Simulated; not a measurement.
Level of theory: DFT PBE, scalar-relativistic, plane waves, PAW. All cells share a 420 eV cutoff and Γ-centred k meshes spaced at most about 0.3 Å⁻¹ (about 0.25 or finer for metals, 2π included). No spin polarisation.

All energies are static (0 K, no zero-point motion).

Two forms of SnBi4Te were relaxed alike.

A.

```cif
data_structure
_symmetry_space_group_name_H-M 'P4/mmm'
_symmetry_Int_Tables_number 123
_cell_length_a 4.6099
_cell_length_b 4.6099
_cell_length_c 9.6778
_cell_angle_alpha 90.000
_cell_angle_beta 90.000
_cell_angle_gamma 90.000
_cell_volume 205.66
loop_
_atom_site_label
_atom_site_type_symbol
_atom_site_symmetry_multiplicity
_atom_site_Wyckoff_symbol
_atom_site_fract_x
_atom_site_fract_y
_atom_site_fract_z
_atom_site_occupancy
Sn1 Sn 1 a 0.00000 0.00000 0.00000 1
Bi1 Bi 2 h 0.50000 0.50000 0.66933 1
Bi2 Bi 2 g 0.00000 0.00000 0.67318 1
Te1 Te 1 c 0.50000 0.50000 0.00000 1
```

B.

```cif
data_structure
_symmetry_space_group_name_H-M 'Pmmm'
_symmetry_Int_Tables_number 47
_cell_length_a 3.3041
_cell_length_b 5.7697
_cell_length_c 9.8380
_cell_angle_alpha 90.000
_cell_angle_beta 90.000
_cell_angle_gamma 90.000
_cell_volume 187.55
loop_
_atom_site_label
_atom_site_type_symbol
_atom_site_symmetry_multiplicity
_atom_site_Wyckoff_symbol
_atom_site_fract_x
_atom_site_fract_y
_atom_site_fract_z
_atom_site_occupancy
Sn1 Sn 1 g 0.00000 0.50000 0.50000 1
Bi1 Bi 2 s 0.50000 0.00000 0.66230 1
Bi2 Bi 2 t 0.50000 0.50000 0.17524 1
Te1 Te 1 a 0.00000 0.00000 0.00000 1
```

Problem. Which is lower in energy, and by how much?

Solution. A is lower, by 139 meV/atom. A has space group P4/mmm (No. 123), 34.3 Å³/atom and no gap on its mesh; B has space group Pmmm (No. 47), 31.3 Å³/atom and no gap. Counting Bi or Sn atoms around Te (for each partner element, those within 1.25 times its shortest distance or 1.15 times the sum of covalent radii, where it is the nearest in units of that sum or under 1.3; the shortest distance is added where it exceeds 1.18 times the sum of covalent radii), A has Te 6 and B has Te 12 from 3.7 Å. The lower one is the more open, so pressure narrows the difference. In A, Sn is surrounded by 2 Bi at 3.16 Å and 4 Te at 3.26 Å; Bi on its first site is surrounded by 1 Te at 3.20 Å and 5 Bi at 3.26–3.28 Å; Te is surrounded by 2 Bi at 3.20 Å and 4 Sn at 3.26 Å; 1 more site not described. In B, Sn is surrounded by 2 Sn at 3.30 Å and 12 Bi at 3.60–3.69 Å; Bi on its first site has 5 Bi at 3.19–3.30 Å, 4 Sn at 3.69 Å and 2 Te at 3.71 Å; Te is surrounded by 2 Te at 3.30 Å and 12 Bi at 3.71–3.74 Å; 1 more site not described. Both come from invented guesses. The lowest form computed isn't among them: it has space group P3m1 (No. 156), 36.0 Å³/atom and lies 44 meV/atom below the best shown.

Spin–orbit coupling, which can matter for Bi and Te, is left out. Cells relaxed within their symmetry can be saddle points. Some types were kept out of the candidates beforehand, so the set may lack a known form.
